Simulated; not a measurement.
ScF3: the volume at rest

ScF3 in the ReO3 structure, starting from this typed cell of 16.85 Å³ an atom.

```
CELL_PARAMETERS angstrom
4.07000 0.00000 0.00000
0.00000 4.07000 0.00000
0.00000 0.00000 4.07000
ATOMIC_POSITIONS crystal
Sc 0.00000 0.00000 0.00000
F 0.50000 0.00000 0.00000
F 0.00000 0.50000 0.00000
F 0.00000 0.00000 0.50000
```

Computed with an electronic-structure code (plane-wave DFT, scalar-relativistic): k mesh 4×4×4; fixed occupations; no spin. Cell and atoms are relaxed to zero stress with the symmetry kept and no dispersion correction.

Caveats: coarse k mesh.

Task: What volume results under PBE, and how much do the potentials matter?

Result: 
```json
{"functional": "PBE", "potentials": "all-electron PAW datasets (no frozen core)", "cutoff (eV)": "440", "volume (Å³/atom)": "16.77", "change (%)": "-0.5"}
{"functional": "PBE", "potentials": "unnamed code hand-made PAW", "cutoff (eV)": "1050", "volume (Å³/atom)": "16.78", "change (%)": "-0.5"}
{"functional": "PBE", "potentials": "PseudoDojo norm-conserving", "cutoff (eV)": "1143", "volume (Å³/atom)": "16.73", "change (%)": "-0.7"}
{"functional": "PBE", "potentials": "norm-conserving", "cutoff (eV)": "1320", "volume (Å³/atom)": "16.78", "change (%)": "-0.4"}
```
